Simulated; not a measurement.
A relaxation computed with an electronic-structure code, from input to last step.

```yaml
crystal:
  lattice:
    - [3.8728565592, 0.0, 0.0]
    - [-1.9364282796, 3.3539921655, 0.0]
    - [0.0, 0.0, 2.7773179085]
  atoms:
    - { symbol: Li, position: [0.3333333333, 0.6666666667, 0.4783] }
    - { symbol: Li, position: [0.6666666667, 0.3333333333, 0.5217] }
    - { symbol: V, position: [0.0, 0.0, 0.0], spin: 0.67 }
basis:
  ecutwfc: 420
kpoints:
  mp_grid: { grid: [6, 6, 6] }
hamiltonian:
  xc: pbe
scf:
  occupations: { method: gaussian, width: 0.1 }
  lower_state_search: "off"
output:
  forces: true
  stress: true
  eigenvalues: true
  populations: true
magnetization:
  spin_polarized: true
relax:
  adjacent_minimum: "off"
  f_tol: 0.04
  max_steps: 70
  cell: { stress_tol: 0.4 }
```

```bash
dft run input.yaml --threads 1 --pin off --max-ram 2560MiB --backend cpu --events-out ev --progress --plain --runs-dir out
```

Computed with an electronic-structure code, DFT PBE, scalar-relativistic, plane waves, PAW.

Of 11 frames 9 are shown, positions in Å and forces in eV/Å; the SCF threshold varies from step to step. Steps run on the plane waves of an earlier cell, with a Pulay correction in the pressure. The basis is chosen afresh for the last frame, the zero of the energies, and at times for earlier ones too; energy and pressure step there, also at an unchanged geometry. Here that happened at step 8 (-14 meV/atom, 1.6 GPa); the frames before carry an error of that size.

```xyz
3
Lattice="3.8729 0.0000 0.0000 -1.9364 3.3540 0.0000 0.0000 0.0000 2.7773" Properties=species:S:1:pos:R:3:forces:R:3 pbc="T T T" step=1 free_energy_over_end_meV_per_atom=371.57 pressure_GPa=11.88
Li    0.0000    2.2360    1.3284    0.0000    0.0000   -0.0164
Li    1.9364    1.1180    1.4489    0.0000    0.0000    0.0164
V     0.0000    0.0000    0.0000    0.0000    0.0000    0.0000
3
Lattice="4.0657 0.0000 0.0000 -2.0328 3.5210 0.0000 0.0000 0.0000 2.7081" Properties=species:S:1:pos:R:3:forces:R:3 pbc="T T T" step=2 free_energy_over_end_meV_per_atom=234.04 pressure_GPa=6.07
Li    0.0000    2.3473    1.2941    0.0000    0.0000    0.0145
Li    2.0328    1.1737    1.4140    0.0000    0.0000   -0.0145
V     0.0000    0.0000    0.0000    0.0000    0.0000    0.0000
3
Lattice="4.2368 0.0000 0.0000 -2.1184 3.6692 0.0000 0.0000 0.0000 2.5723" Properties=species:S:1:pos:R:3:forces:R:3 pbc="T T T" step=3 free_energy_over_end_meV_per_atom=123.03 pressure_GPa=3.43
Li    0.0000    2.4461    1.2345    0.0000    0.0000    0.0288
Li    2.1184    1.2231    1.3378    0.0000    0.0000   -0.0288
V     0.0000    0.0000    0.0000    0.0000    0.0000    0.0000
3
Lattice="4.3712 0.0000 0.0000 -2.1856 3.7856 0.0000 0.0000 0.0000 2.4368" Properties=species:S:1:pos:R:3:forces:R:3 pbc="T T T" step=4 free_energy_over_end_meV_per_atom=53.57 pressure_GPa=2.90
Li    0.0000    2.5237    1.1759    0.0000    0.0000    0.0248
Li    2.1856    1.2619    1.2609    0.0000    0.0000   -0.0248
V     0.0000    0.0000    0.0000    0.0000    0.0000    0.0000
3
Lattice="4.5648 0.0000 0.0000 -2.2824 3.9533 0.0000 0.0000 0.0000 2.4050" Properties=species:S:1:pos:R:3:forces:R:3 pbc="T T T" step=5 free_energy_over_end_meV_per_atom=25.60 pressure_GPa=-1.67
Li    0.0000    2.6355    1.1815    0.0000    0.0000    0.0100
Li    2.2824    1.3178    1.2235    0.0000    0.0000   -0.0100
V     0.0000    0.0000    0.0000    0.0000    0.0000    0.0000
3
Lattice="4.5716 0.0000 0.0000 -2.2858 3.9591 0.0000 0.0000 0.0000 2.3345" Properties=species:S:1:pos:R:3:forces:R:3 pbc="T T T" step=7 free_energy_over_end_meV_per_atom=19.02 pressure_GPa=0.02
Li    0.0000    2.6394    1.1580    0.0000    0.0000    0.0046
Li    2.2858    1.3197    1.1765    0.0000    0.0000   -0.0046
V     0.0000    0.0000    0.0000    0.0000    0.0000    0.0000
3
Lattice="4.5716 0.0000 0.0000 -2.2858 3.9591 0.0000 0.0000 0.0000 2.3345" Properties=species:S:1:pos:R:3:forces:R:3 pbc="T T T" step=8 free_energy_over_end_meV_per_atom=4.64 pressure_GPa=1.60
Li    0.0000    2.6394    1.1580    0.0000    0.0000    0.0046
Li    2.2858    1.3197    1.1765    0.0000    0.0000   -0.0046
V     0.0000    0.0000    0.0000    0.0000    0.0000    0.0000
3
Lattice="4.6845 0.0000 0.0000 -2.3422 4.0569 0.0000 0.0000 0.0000 2.3354" Properties=species:S:1:pos:R:3:forces:R:3 pbc="T T T" step=9 free_energy_over_end_meV_per_atom=0.47 pressure_GPa=-0.51
Li    0.0000    2.7046    1.1659    0.0000    0.0000    0.0008
Li    2.3422    1.3523    1.1696    0.0000    0.0000   -0.0008
V     0.0000    0.0000    0.0000    0.0000    0.0000    0.0000
3
Lattice="4.6775 0.0000 0.0000 -2.3388 4.0509 0.0000 0.0000 0.0000 2.3206" Properties=species:S:1:pos:R:3:forces:R:3 pbc="T T T" step=11 free_energy_over_end_meV_per_atom=0.00 pressure_GPa=0.01
Li    0.0000    2.7006    1.1590    0.0000    0.0000    0.0005
Li    2.3388    1.3503    1.1616    0.0000    0.0000   -0.0005
V     0.0000    0.0000    0.0000    0.0000    0.0000    0.0000
```

The start puts this composition into another compound's structure type, which needn't suit it. At the end the space group is P6/mmm (tolerance 0.05 Å).

Time: 35 s on 1 thread of Arm Neoverse V2, with other jobs on the host, peak memory 0.33 GiB.

The k mesh is coarse.